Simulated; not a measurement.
# LaBi (CsCl type): a single-point run

Aim: a sound single-point run of LaBi (CsCl type). The structure is shown as the input types it.

Method: DFT, PBE, all-electron LAPW, scalar-relativistic.

### Step 1. The system as given

It takes space group Pm-3m (No. 221, cubic). The conventional cell has a = 3.318 Å, b = 3.318 Å, c = 3.318 Å, α = 90.00°, β = 90.00°, γ = 90.00°. La (site symmetry m-3m) is surrounded by 8 Bi at 2.87 Å. Bi (site symmetry m-3m) has 8 La at 2.87 Å in its first shell of neighbours.

As a file:

```
CELL_PARAMETERS angstrom
3.31850 0.00000 0.00000
0.00000 3.31850 0.00000
0.00000 0.00000 3.31850
ATOMIC_POSITIONS crystal
La 0.00000 0.00000 0.00000
Bi 0.50000 0.50000 0.50000
```

### Step 2. The run

input.yaml

```yaml
crystal:
  lattice:
    - [3.3184992072, 0.0, 0.0]
    - [0.0, 3.3184992072, 0.0]
    - [0.0, 0.0, 3.3184992072]
  atoms:
    - { symbol: La, position: [0.0, 0.0, 0.0] }
    - { symbol: Bi, position: [0.5, 0.5, 0.5] }
kpoints:
  mp_grid: { grid: [11, 10, 12] }
scf:
  occupations: { method: fermi_dirac, width: 0.08 }
  max_iter: 60
hamiltonian:
  xc: pbe
  pseudopotentials: { kind: all_electron, lapw: { basis_error: 0.001 } }
output:
  forces: true
  stress: true
  eigenvalues: true
  populations: true
```

Command:

```bash
$ dft run input.yaml --threads 1 --pin off --max-ram 2048MiB --backend cpu --events-out ev --progress --plain --runs-dir out
```

**Question.** How will this run end, and is anything wrong with its input?

This run ends as converged, with warnings (symmetry narrowed by mesh). It gives a pressure of 100 GPa, which is large; a structure far from rest gives such values too, whatever the setting.

In the input, kpoints.mp_grid.grid is [11, 10, 12]. Unequal divisions along equivalent axes break the crystal's symmetry in the sampling.

To check: set kpoints.mp_grid.grid to [11, 11, 11].

Of two timed runs behind this (inputs of 2 atoms), the shorter took 27 s of wall time and the longer 1.8 min, on one thread of Arm Neoverse V1. The hosts were shared, so the times are rough. The program was a development build.
